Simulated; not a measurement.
Notes on Mn$_{3}$ZnN

```
Mn Zn N
1.0
     3.78935    0.03575   -0.01170
     0.03575    3.81726    0.01122
    -0.01170    0.01122    3.75694
Mn Zn N
3 1 1
Direct
  0.99186 0.49536 0.51538
  0.47162 0.99055 0.49213
  0.47541 0.53717 0.04696
  0.01481 0.99570 0.98587
  0.51857 0.53350 0.51287
```

The numbers come from plane-wave PAW DFT: PBE, with U = 2.78 eV and J = 0.56 eV on Mn d (all-electron-ortho-atomic projectors), spin-orbit coupling, 420 eV, 5×5×5 (shifted by 0, 0, 0.5 steps) k points, methfessel-paxton occupations (width 0.0216 eV). Nothing was relaxed.

Magnetic state (reached from a saved solution, and it need not be the lowest): Mn1 along (0.26, 0.96, -0.15), Mn2 along (-0.61, -0.04, 0.79), Mn3 along (0.51, -0.56, -0.65).

Charges: Bader charges in e: Mn +0.62, Zn -0.32, N -1.54. In the mean Mn gives up most and N takes most.
Moments: Mn1 3.03, Mn2 3.13, Mn3 3.11 μB of spin moment in Bader basins; net size 1.03 μB a cell.
Stress: The pressure is 33.8 GPa (compression positive), so with the atoms held at these fractions the cell would first expand; the forces are large, so a full relaxation may end otherwise. The principal stresses 26.8, 35.7, 38.9 GPa differ, so its shape would change too.
At the Fermi level: It is a metal, with about 1.8 states/eV a cell as the mean within 0.25 eV of the Fermi level, mostly Mn d (79 %).
Forces: The largest is on N5: 4.70 eV/Å, components (-1.66, -3.34, 2.86). It makes 134° with the line to a nearest neighbour, Mn2 at 1.75 Å.

Origin: a strained cell with displaced atoms, so it need not be a known compound. Caveats: another magnetic order, which this cell may not hold, can open a gap; the k mesh is coarse if the cell is a metal; atoms or cell far from equilibrium; the SCF threshold is loose for a stress.

The run behind this (5 atoms in its input) took 4 min of wall time on 2 threads (processor not recorded). The program was a development build.
